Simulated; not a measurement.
An added N started as a split pair with a N atom in zincblende AlN, 65 atoms, charge +1

All numbers come from an electronic-structure code (PAW, plane waves, no spin–orbit coupling) at the single k point (¼, ¼, ¼) without its symmetry partners. The atoms were relaxed with PBEsol in a fixed cell; other functionals are single points on those atoms unless said otherwise. The valence top and gap of the host come from its small cell on a dense mesh, with the band extrema sought between the mesh points, lined up by the mean potential, PBEsol gap 3.19 eV, HSE06 gap 4.55 eV. The charge correction uses an assumed dielectric constant of 8.5.

Cell: a = 8.755 Å, b = 8.755 Å, c = 8.755 Å, α = 90.00°, β = 90.00°, γ = 90.00°.

Nearest atoms after relaxation, from the placed atom (for vacancies from the middle of the vacant sites): N at 1.29 Å, Al at 1.96 Å, Al at 1.97 Å, Al at 1.97 Å, N at 2.76 Å, N at 2.76 Å, N at 2.80 Å, Al at 2.85 Å.

Chemical potentials μ are those of reference phases of the elements at zero temperature by the same functional (the usual solids, diamond for C, grey Sn, and the molecules H2, N2, O2, F2, Cl2, Br2 and S8).

```csv
functional,E(defect) − E(host) − Σ nμ + q·E_VBM (eV),monopole (eV),alignment (eV),formation energy at E_F = VBM (eV),moment (μB),"wall time, shared host"
PBEsol,3.18,0.27,0.01,3.46,0 (no spin),50 s on 7 threads of Neoverse-V2 (relaxation)
```

Q: Estimate the formation energy and moment that HSE06 gives on these atoms.

A: 3.29 eV at E_F = VBM (3.00 eV before the monopole term 0.27 eV and the alignment 0.02 eV), moment 0 (no spin).

Q: How does the monopole term follow by hand for this cubic cell?

A: q²·α·e²/(4πε₀)/(2εL) with the Madelung constant α = 2.837 and e²/4πε₀ = 14.40 eV·Å: 1 × 2.837 × 14.40 / (2 × 8.5 × 8.755) = 0.27 eV.

HSE06 one-electron levels near the gap (the ten most localised at most), from the host's valence top, not corrected for the charge's images:

```
level (eV)  spin  filling  atoms sharing it  element of the atom with most weight
     -0.17  both     2.00              32.3                                spread
     -0.17  both     2.00              32.9                                spread
     -0.14  both     2.00              34.5                                spread
     -0.03  both     2.00              37.7                                spread
     -0.03  both     2.00              38.6                                spread
      0.92  both     2.00               5.2                                     N
      2.76  both     0.00               3.6                                     N
```

All elements are taken at their own reference at once; growth conditions shift these energies, within the limits that competing phases set.

One k point and a cell of this size can leave errors of several tenths of an eV in such numbers.
